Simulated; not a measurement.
# YSb, relaxed from a wurtzite start to space group P6_3/mmc (read at 0.02 Å)

Method: PBEsol, scalar-relativistic; no spin polarisation; PAW, 420 eV, 8×8×4 k-mesh, Gaussian smearing of 0.05 eV. The datasets are the program's generated set soft_2.

```yaml
crystal:
  lattice:
    - [5.21395, 0.00000, 0.00000]
    - [-2.60697, 4.51541, 0.00000]
    - [0.00000, 0.00000, 6.04505]
  atoms:
    - { symbol: Y, position: [0.66667, 0.33333, 0.06260] }
    - { symbol: Y, position: [0.33333, 0.66667, 0.56260] }
    - { symbol: Sb, position: [0.66667, 0.33333, 0.56260] }
    - { symbol: Sb, position: [0.33333, 0.66667, 0.06260] }
```

This is a trial structure; measured cells of the compound in the Crystallography Open Database are in space group Fm-3m (rock salt).

**Question.** Which orbitals carry the states at the Fermi level, and how many states are there?

**Answer.** Within 0.1 eV of it: Y 4d 66 %, Sb 5p 33 % (shares among the projected shells). The density of states at the Fermi level is about 0.13 states/eV per cell, averaged over 0.3 eV.

Density of states (tetrahedra, averaged over 0.3 eV; states/eV per cell of 4 atoms; energy in eV from the Fermi level; projections on Löwdin-orthogonalised atomic orbitals, summed over sites):

| E | total | Y 4d | Sb 5p | Y 5s | Sb 5s | Y 4p |
| --- | --- | --- | --- | --- | --- | --- |
| -3.70 | 0.0 | 0.0 | 0.0 | 0.0 | 0.0 | 0.0 |
| -3.40 | 2.6 | 0.5 | 1.6 | 0.5 | 0.0 | 0.0 |
| -3.10 | 3.0 | 0.6 | 1.9 | 0.4 | 0.0 | 0.0 |
| -2.80 | 3.3 | 0.6 | 2.2 | 0.4 | 0.1 | 0.0 |
| -2.50 | 2.3 | 0.5 | 1.5 | 0.2 | 0.0 | 0.0 |
| -2.20 | 3.1 | 0.6 | 2.2 | 0.1 | 0.0 | 0.0 |
| -1.90 | 9.4 | 2.6 | 6.4 | 0.1 | 0.0 | 0.1 |
| -1.60 | 5.8 | 2.0 | 3.6 | 0.0 | 0.0 | 0.0 |
| -1.30 | 5.6 | 2.3 | 3.2 | 0.0 | 0.0 | 0.0 |
| -1.00 | 2.8 | 1.1 | 1.6 | 0.0 | 0.0 | 0.0 |
| -0.70 | 1.4 | 0.5 | 0.9 | 0.0 | 0.0 | 0.0 |
| -0.40 | 0.5 | 0.1 | 0.4 | 0.0 | 0.0 | 0.0 |
| -0.10 | 0.1 | 0.1 | 0.1 | 0.0 | 0.0 | 0.0 |
| 0.20 | 0.3 | 0.3 | 0.0 | 0.0 | 0.0 | 0.0 |
| 0.50 | 0.9 | 0.8 | 0.1 | 0.0 | 0.0 | 0.0 |
| 0.80 | 2.2 | 2.0 | 0.2 | 0.0 | 0.0 | 0.0 |
| 1.10 | 2.8 | 2.4 | 0.1 | 0.0 | 0.0 | 0.0 |
| 1.40 | 4.4 | 3.8 | 0.2 | 0.1 | 0.0 | 0.0 |
| 1.70 | 3.0 | 2.4 | 0.2 | 0.2 | 0.0 | 0.0 |
| 2.00 | 4.2 | 3.2 | 0.3 | 0.2 | 0.1 | 0.0 |
| 2.30 | 7.1 | 5.7 | 0.4 | 0.4 | 0.1 | 0.0 |
| 2.60 | 4.1 | 3.2 | 0.3 | 0.2 | 0.1 | 0.0 |
| 2.90 | 8.8 | 6.8 | 0.6 | 0.6 | 0.3 | 0.0 |
| 3.20 | 7.6 | 5.6 | 0.9 | 0.6 | 0.2 | 0.0 |
| 3.50 | 7.3 | 4.8 | 1.2 | 0.3 | 0.2 | 0.0 |
| 3.80 | 4.1 | 1.9 | 0.8 | 0.4 | 0.2 | 0.0 |
| 4.10 | 4.0 | 1.6 | 0.9 | 0.4 | 0.2 | 0.0 |

Formal charges Y³⁺, Sb³⁻ balance and leave closed shells on every ion, yet the run finds no gap: the anions' valence bands overlap the cations' empty bands by 0.8 eV on the mesh. A better functional would shrink the overlap, but with one this large it would likely leave a semimetal or metal.

For elements this heavy, spin–orbit coupling would shift levels and gaps; it isn't included here.

The PBEsol single point behind this (4 atoms in its input) took 23 s of wall time on 4 threads (processor not recorded). Launch command: `dft run input.yaml --threads 4 --pin off --max-ram 4096MiB --backend cpu --events-out ev --progress --plain --runs-dir out`. The program was a development build.
